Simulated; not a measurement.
input.yaml

```yaml
crystal:
  lattice:
    - [2.5066113297, 0.0, 0.0]
    - [-1.2533056649, 2.1707890889, 0.0]
    - [0.0, 0.0, 4.1203743074]
  atoms:
    - { symbol: Ni, position: [0.3333333333, 0.6666666667, 0.25] }
    - { symbol: Ni, position: [0.6666666667, 0.3333333333, 0.75] }
hamiltonian:
  xc: rpbe
  pseudopotentials:
    kind: paw
    paw:
      Ni: "pseudopotentials/Ni.paw"
basis:
  ecutwfc: 420
  fft_grid_basis: typed
kpoints:
  mp_grid: { grid: [24, 24, 13], shift: [0, 0, 0] }
magnetization:
  spin_polarized: false
scf:
  occupations: { method: fermi_dirac, width: 0.1 }
```

and its output:

```
Engine: dft, aarch64-unknown-linux-gnu
Pseudopotentials: kind: paw
Pseudopotential: Ni, paw, valence charge 18, recommended cutoff 420 eV (normal) 
Functional definition: RPBE
  parameter kappa = 0.804
  parameter beta = 0.06672455060314922
  exchange = rpbe_x(kappa = kappa, mu = beta*pi^2/3)
  correlation = pbe_c(beta = beta)
Crystal: 2 atoms, lattice volume = 22.420 Å³
Basis set: ecut = 420 eV, 427 PW (Γ)
Bands: 22, of which v1, the nominal top of the filled ones, is band 18 counted from 1 (17 counted from 0)
Symmetry: 24 space group operations
Space group: P63/mmc (ITA 194), of the structure as read, at distance tolerance 2.8e-5 Å
k-points: 427 of 7488
Non-local potential: Ni, projectors of the file, l = 0: 3, l = 1: 2, l = 2: 3, l = 3: 1
PAW form: soft (Blöchl's): semilocal exchange-correlation on the pseudo side does not see the compensation charge
PAW frozen core: Ni, regenerated for the run's functional, and the local potential with it (the file was generated under x = pbe(κ = 0.804, μ = 0.2195149727645171), c = pbe(β = 0.06672455060314922))
PAW one-centre angular grid: Ni, 590 points (default); XC on 64 Gauss nodes
Initial density: superposition of atomic densities (neutral atoms: chi_scale 0, normalization atom), corrected by the library's trained network
Initial wavefunctions: pseudopotential atomic-orbital guess
Functional: x = rpbe, c = pbe(β = 0.06672455060314922)
SCF iter   1: F=—  HF=-11689.407395 eV  |F-HF|=—  |Δ(HF+E_count)|=         —  Δρ=9.08e-3  dr2=7.44e-3  ethr=1.77e-3  ⟨swp⟩=4.5  Hψ=34241  notcnv=0
SCF iter   2: F=—  HF=-11689.406546 eV  |F-HF|=—  |Δ(HF+E_count)|=   8.48e-4  Δρ=2.89e-3  dr2=7.55e-4  ethr=2.07e-5  ⟨swp⟩=2.6  Hψ=19975  notcnv=0
SCF iter   3: F=—  HF=-11689.406664 eV  |F-HF|=—  |Δ(HF+E_count)|=   1.17e-4  Δρ=5.86e-4  dr2=2.12e-5  ethr=2.10e-6  ⟨swp⟩=2.6  Hψ=14132  notcnv=0
SCF iter   4: F=—  HF=-11689.406691 eV  |F-HF|=—  |Δ(HF+E_count)|=   2.71e-5  Δρ=2.43e-4  dr2=2.69e-6  ethr=5.89e-8  ⟨swp⟩=2.4  Hψ=14789  notcnv=0
SCF iter   5: F=—  HF=-11689.406691 eV  |F-HF|=—  |Δ(HF+E_count)|=   4.10e-8  Δρ=3.44e-5  dr2=1.13e-7  ethr=7.48e-9  ⟨swp⟩=2.0  Hψ=15431  notcnv=0
SCF iter   6: F=-11689.406691 eV  HF=-11689.406691 eV  |F-HF|=2.84e-9  |Δ(HF+E_count)|=   1.00e-7  Δρ=5.31e-6  dr2=2.22e-9  ethr=2.78e-10  ⟨swp⟩=2.4  Hψ=19725  notcnv=0
SCF 1 converged in 6 iterations: F = -11689.406691 eV  dr2 = 2.22e-9
SCF converged after 6 iterations
Free energy (F): -11689.406691 eV
Harris-Foulkes:  -11689.406691 eV  (|F-HF|=2.84e-9)
Internal energy: -11689.212751 eV  (E = F + TS)
E sigma→0 (E₀):  -11689.309721 eV
Entropy (-TS):   -0.193940 eV (-96.970 meV/atom)
Fermi energy:    17.495456 eV
--- Per-component energies (eV) ---
  E_band       = -584.872775
  E_kinetic    = 563.089245
  E_local      = -6977.251276  (includes V_loc(G=0)·N_el)
  E_nonlocal   = 1272.641387
  E_hartree    = 2913.322741
  E_xc         = -168.922781
  E_vxc        = -217.522939  (∫ρ·V_xc dr)
  E_paw        = -3271.298478  (= ΣΔE_a)
  E_vpaw       = -1052.471034  (= ΣTr[D̂ρ^β])
  E_aug_tail   = 0.000993  (compensation charges beyond the density's cutoff)
  E_ewald      = -6020.705892
  E_core_change = -0.088691  (= ΣΔE_core)
  E_smearing   = -0.193940  (= −TS)
  E_closure    = 0.000000  (closes the sum)
  Σ components = -11689.406691   (vs F -11689.406691, Δ=0.00e0)
```

Time and hardware: the run behind this (2 atoms in its input) took 3.1 s of wall time on 2 threads of Arm Neoverse V2. The host was shared with other jobs. The program was a development build.
